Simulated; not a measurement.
Theory: DFT PBE, scalar-relativistic, plane waves, PAW. All cells share a 420 eV cutoff and Γ-centred k meshes spaced at most about 0.3 Å⁻¹ (about 0.25 or finer for metals, 2π included). No spin polarisation in the final relaxations.

All energies are static (0 K, no zero-point motion).

Two relaxed structures of BaTlH3:

1.

```
Ba Tl H
1.0
     4.50025    0.00000    0.00000
     0.00000    4.50025    0.00000
     0.00000    0.00000    4.50025
Ba Tl H
1 1 3
Cartesian
  0.0000 0.0000 0.0000
  2.2501 2.2501 2.2501
  2.2501 2.2501 0.0000
  0.0000 2.2501 2.2501
  2.2501 0.0000 2.2501
```

2.

```
Ba Tl H
1.0
     5.03983    0.00000    0.00000
     0.00000    5.03983    0.00000
     0.00000    0.00000    5.03983
Ba Tl H
1 1 3
Cartesian
  2.5199 2.5199 2.5199
  0.0000 0.0000 0.0000
  0.0000 2.5199 2.5199
  2.5199 0.0000 2.5199
  2.5199 2.5199 0.0000
```

Question: Which would you expect to be lower, and how large is the difference?

Answer: Cell 1 is lower, by 33 meV/atom. Cell 1 has the cubic perovskite type, space group Pm-3m (No. 221), 18.2 Å³/atom and no gap on its mesh; cell 2 has the cubic perovskite type, space group Pm-3m (No. 221), 25.6 Å³/atom and a gap of 0.62 eV. Counting H atoms around Ba and Tl (those within 1.25 times the shortest such distance or 1.15 times the sum of covalent radii; the shortest distance is added where it is long for a bond), cell 1 has Ba 12, Tl 6 and cell 2 has Ba 6, Tl 12 from 3.6 Å. The denser one is the lower, and pressure would at first widen the difference. Even the lower one lies +0.06 eV/atom against the reference forms of the elements (uncorrected), a margin that errors in the energy of the gaseous reference can exceed. In cell 1, around Ba lie 12 H at 3.18 Å and 8 Tl at 3.90 Å; Tl has 6 H at 2.25 Å and 8 Ba at 3.90 Å; H is surrounded by 2 Tl at 2.25 Å, 4 Ba at 3.18 Å and 8 H at 3.18 Å. In cell 2, around Ba lie 6 H at 2.52 Å; Tl is surrounded by 12 H at 3.56 Å (long contacts); around H lie 2 Ba at 2.52 Å, 4 Tl at 3.56 Å and 8 H at 3.56 Å. Both come from invented guesses.

These runs have no spin–orbit coupling, which can matter for Tl. Kohn–Sham gaps at this level usually fall short of measured ones. The missing spin–orbit coupling can work the other way here. With hydrogen, zero-point motion can shift such differences by 10 meV/atom or more. Cells relaxed within their symmetry can be saddle points.

Cost: of two of the runs behind this (PBE cell relaxation; inputs of 5 atoms), the shorter took 16 s of wall time and the longer 22 s, on one thread of Arm Neoverse V2. Launch command: `dft run input.yaml --threads 1 --pin off --max-ram 2048MiB --backend cpu --events-out ev --progress --plain --runs-dir out`. The hosts were shared with other jobs. The program was a development build.
